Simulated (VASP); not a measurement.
Here is a VASP 6.6.1 calculation.

The input INCAR:

```
SYSTEM = CdSe
PREC     = Accurate       ! precision mode
ENCUT    = 500            ! plane-wave cutoff, eV
EDIFF    = 1E-6           ! SCF threshold, eV
ISMEAR   = 0              ! smearing method
SIGMA    = 0.02           ! smearing width, eV
LREAL    = .FALSE.        ! projectors in reciprocal space
LASPH    = .TRUE.         ! aspherical terms in the spheres
NELM     = 120            ! most SCF steps
ALGO     = Normal         ! electronic algorithm
ISIF     = 2              ! what is computed and relaxed
LWAVE    = .FALSE.        ! write WAVECAR
LCHARG   = .FALSE.        ! write CHGCAR
NBANDS   = 26             ! bands
GGA_COMPAT= .FALSE.
```

Contents of KPOINTS:

```
Automatic mesh
0
G
  5 5 3
  0 0 0
```

Contents of POSCAR:

```
CdSe
1.0
    4.2140000000      0.0000000000      0.0000000000
   -2.1070000000      3.6494310552      0.0000000000
    0.0000000000      0.0000000000      7.3094543940
Cd Se
2 2
Direct
    0.3333333333      0.6666666667      0.0000000000
    0.6666666667      0.3333333333      0.5000000000
    0.3333333333      0.6666666667      0.3850000000
    0.6666666667      0.3333333333      0.8850000000
```

Potentials or basis: VASP PAW LDA potentials, release 64 (Cd, Se).

Run with:

```console
$ cat potpaw_LDA.64/Cd/POTCAR potpaw_LDA.64/Se/POTCAR > POTCAR
$ mpirun -np 1 vasp_std > vasp.out
```

**Question.** Estimate the pressure.

**Answer.** -0.6 GPa.

**Question.** Estimate the largest force.

**Answer.** 0.519 eV/Å.

Forces on the atoms (eV/Å):
```
Cd   0.000  0.000  0.519
Cd   0.000  0.000  0.519
Se   0.000  0.000 -0.519
Se   0.000  0.000 -0.519
```

Caveat: the stress differs along the axes, from -5 to 1 GPa; semilocal functionals underestimate gaps, and a narrow one can read as zero.

**What was measured.**

From a printed reference work, data compilation, for a bulk crystal of CdSe at 2 K: band gap 1.841 eV.

Against the measured gap of CdSe, 1.841 eV (2 K; a printed reference work, data compilation), the calculated 0.44 eV is off by -1.40 eV. So large a miss can be the level of theory's own, or it may mean another phase, state or a wrong row. Spin-orbit coupling on Cd, Se is left out. The value is that of LDA, without temperature or zero-point motion. Semilocal functionals fall short of measured gaps as a rule.

The LDA single point behind this (4 atoms in its input) took 31 s of wall time on one MPI rank of Intel Xeon (Emerald Rapids). The host was shared with other jobs, which can slow a run.
